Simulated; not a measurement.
How far is this HfS2 from the hull?

These are results of an electronic-structure code, DFT PBE, scalar-relativistic, plane waves, PAW, not measurements. All cells share a 420 eV cutoff and Γ-centred k meshes spaced at most about 0.3 Å⁻¹ (2π included). No spin polarisation.

Formation energies are uncorrected and refer to the elements' standard structures at the same level.

Temperature and zero-point effects are left out. No dispersion correction is applied, so the spacing and binding between layers, chains or molecules are poorly described (P-3m1), and this can change margins and order among such cells. Spin–orbit coupling, which can matter for Hf, is left out. The reference form of S is held partly by dispersion forces, which this level lacks.

The competitors are the elements and 4 reference phases of this chemical system (from databases or known types: Hf2S, HfS, HfS2, HfS3), relaxed at the same level; other known phases may be missing.

The candidate was reached from: CrSe2 type. This is a two-dimensional sheet: the third axis spans vacuum and isn't periodic.

```yaml
crystal:
  periodic: [true, true, false]
  lattice:
    - [3.65176, 0.00000, 0.00000]
    - [-1.82588, 3.16252, 0.00000]
    - [0.00000, 0.00000, 29.96994]
  atoms:
    - { symbol: Hf, position: [0.00000, 0.00000, 0.30030] }
    - { symbol: S, position: [0.33333, 0.66667, 0.34857] }
    - { symbol: S, position: [0.66667, 0.33333, 0.25203] }
```

Question: Where does it stand against these competitors?

Answer: Too close to call. Its formation energy is -1.575 eV/atom. The lowest competing phase at this composition is this:

```json
{"phase": "HfS2", "space group": "P-3m1 (No. 164)", "source": "Materials Project", "share of atoms": "1.0000", "ΔE_f (eV/atom)": "-1.578"}
```

The candidate lies level with this phase within the noise. Checks: no imaginary mode on a 3×3×1 q mesh.
